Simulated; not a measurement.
Ta₂CN₄: a bulk modulus from differences

The structure comes from a proposed guess, relaxed at this level; another structure or a mixture of phases may lie lower.

Level of theory: DFT PBE, scalar-relativistic, plane waves, PAW. The final run on the 7-atom cell used 420 eV, a Γ-centred 12×12×12 mesh, 0.10 eV smearing and no spin polarisation.

```cif
data_structure
_symmetry_space_group_name_H-M 'Immm'
_symmetry_Int_Tables_number 71
_cell_length_a 3.1989
_cell_length_b 4.1951
_cell_length_c 13.8648
_cell_angle_alpha 90.000
_cell_angle_beta 90.000
_cell_angle_gamma 90.000
_cell_volume 186.06
loop_
_atom_site_label
_atom_site_type_symbol
_atom_site_symmetry_multiplicity
_atom_site_Wyckoff_symbol
_atom_site_fract_x
_atom_site_fract_y
_atom_site_fract_z
_atom_site_occupancy
Ta1 Ta 4 j 0.50000 0.00000 0.79960 1
C1 C 2 a 0.00000 0.00000 0.00000 1
N1 N 4 i 0.00000 0.00000 0.69936 1
N2 N 4 i 0.00000 0.00000 0.91159 1
```

The cell was set to several volumes, with shape and atoms relaxed at each where symmetry leaves them free. Pressure is positive in compression, and energies count from the lowest row. No row has a gap on its mesh.

```csv
row,V (Å³/atom),P (GPa),ΔE (meV/atom)
1,11.695,27.38,121.0
2,12.094,?,?
3,12.493,11.39,26.6
4,12.891,5.23,6.3
5,13.290,0.00,0.0
6,13.689,-4.41,5.8
7,14.087,-7.81,21.3
8,14.619,-10.66,51.9
```

Task: Find B = −V·ΔP/ΔV from rows 4 and 6 and from rows 1 and 3, and from the two its slope B′ and its value B0 at zero pressure.

Result: Rows 4 and 6 give −(12.891 + 13.689)/2 × (-4.41 − (5.23))/(13.689 − 12.891) = 160.5 GPa at a mean pressure of 0.41 GPa. Rows 1 and 3 give −(11.695 + 12.493)/2 × (11.39 − (27.38))/(12.493 − 11.695) = 242.3 GPa at a mean pressure of 19.38 GPa. So B′ = (242.3 − 160.5)/(19.38 − (0.41)) = 4.31 and B0 = 160.5 − 4.31 × (0.41) = 158.7 GPa. A third-order Birch–Murnaghan fit to all the energies gives B0 = 153.4 GPa and B′ = 5.6.

Task: Estimate the pressure and energy of row 2.

Result: From row 5, V0 = 13.290 × (1 + (0.00)/158.7) = 13.290 Å³/atom. Murnaghan's form P = (B0/B′)·[(V0/V)^B′ − 1] gives (158.7/4.31) × [(13.290/12.094)^4.31 − 1] = 18.46 GPa; the computed pressure is 18.77 GPa, so the estimate is off by -0.31 GPa. The work of compression from row 3, with the mean of the two pressures, gives ΔE = 26.6 + (18.46 + 11.39)/2 × (12.493 − 12.094)/160.2 × 1000 = 63.8 meV/atom (1 eV/Å³ = 160.2 GPa); the computed value is 63.9 meV/atom.

These runs have no spin–orbit coupling, which can matter for Ta. All volumes keep the k mesh of the relaxed cell. Symmetry constrained the relaxation, so the result can be a saddle point.

Wall times with 7 atoms in the input, where recorded: PBE cell relaxation (2 runs), 55 s to 5.9 min each; PBE fixed-volume relaxation (7 runs), 2.8 to 5.6 min each. They ran on one thread of Arm Neoverse V2. Launch command: `dft run input.yaml --threads 1 --pin off --max-ram 2560MiB --backend cpu --events-out ev --progress --plain --runs-dir out`. Each time covers all that its run computed. The hosts were shared with other jobs. The program was a development build.
